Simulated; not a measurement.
The calculation used DFT PBE, scalar-relativistic, plane waves, PAW. Cutoff 420 eV, Γ-centred meshes of about 0.25 Å⁻¹ or finer for metals and 0.3 Å⁻¹ for insulators (2π included), Gaussian smearing. No spin polarisation.

Relaxed structures of Li₃GeN, with energies over the first row. Coordination counts Ge or Li atoms around N (for each partner element, those within 1.25 times its shortest distance or 1.15 times the sum of covalent radii, where it is the nearest in units of that sum or under 1.3).

```csv
#,form,sites,V (Å³/atom),coordination,ΔE (meV/atom)
1,R3m,"Li 3a, 3a, 3a; Ge 3a; N 3a",12.7,N 8,0
2,Cm,"Li 2a, 2a, 2a; Ge 2a; N 2a",13.8,N 6,5
3,C2/m,"Li 4i, 4i, 4i; Ge 4i; N 4i",13.0,N 7,41
4,R3m,Li 9b; Ge 3a; N 3a,13.0,N 7,117
```

A further structure, relaxed alike:

```cif
data_structure
_symmetry_space_group_name_H-M 'Cmcm'
_symmetry_Int_Tables_number 63
_cell_length_a 4.9012
_cell_length_b 10.0050
_cell_length_c 5.2017
_cell_angle_alpha 90.000
_cell_angle_beta 90.000
_cell_angle_gamma 90.000
_cell_volume 255.07
loop_
_atom_site_label
_atom_site_type_symbol
_atom_site_symmetry_multiplicity
_atom_site_Wyckoff_symbol
_atom_site_fract_x
_atom_site_fract_y
_atom_site_fract_z
_atom_site_occupancy
Li1 Li 4 a 0.00000 0.00000 0.00000 1
Li2 Li 8 d 0.75000 0.75000 0.00000 1
Ge1 Ge 4 c 0.50000 0.94989 0.25000 1
N1 N 4 c 0.00000 0.85545 0.25000 1
```

**Question.** Place it among the others.

**Answer.** It is the highest, 173 meV/atom above row 1, with space group Cmcm (No. 63) and 12.8 Å³/atom. Counting Ge or Li atoms around N, this cell has N 6 and row 1 has N 8. Li on a site of symmetry 2/m is surrounded by 2 N at 1.94 Å, 2 Li at 2.60 Å, 4 Li at 2.79 Å and 4 Ge at 2.82 Å; Li on a site of symmetry -1 is surrounded by 2 N at 2.07 Å, 2 Li at 2.45 Å, 2 Li at 2.60 Å and 2 Ge at 2.68 Å; Ge has 2 N at 2.63 Å, 8 Li at 2.68–2.82 Å and 2 Ge at 2.79 Å; N is surrounded by 2 Li at 1.94 Å, 4 Li at 2.07 Å and 2 Ge at 2.63 Å.

The k mesh leaves some 4 meV/atom of noise in the energy of each metallic cell. With atoms moved at random, row 1 (by 17 meV/atom) fell into a lower structure and row 2 and row 3 came back. Row 4 and the further cell had no clear such test and can be saddle points.

Wall-clock times, where recorded: PBE cell relaxation (5 runs, 5 to 10 atoms), 92 s to 3.1 min each on one thread; PBE phonon run, 11 min on 3 threads. They ran on Intel Xeon 6975P-C (Granite Rapids). Launch command of the longest: `dft run input.yaml --threads 3 --pin off --max-ram 7680MiB --backend cpu --events-out ev --progress --plain --runs-dir out`. Each time covers all that its run computed. The hosts were shared, and the program was a development build.
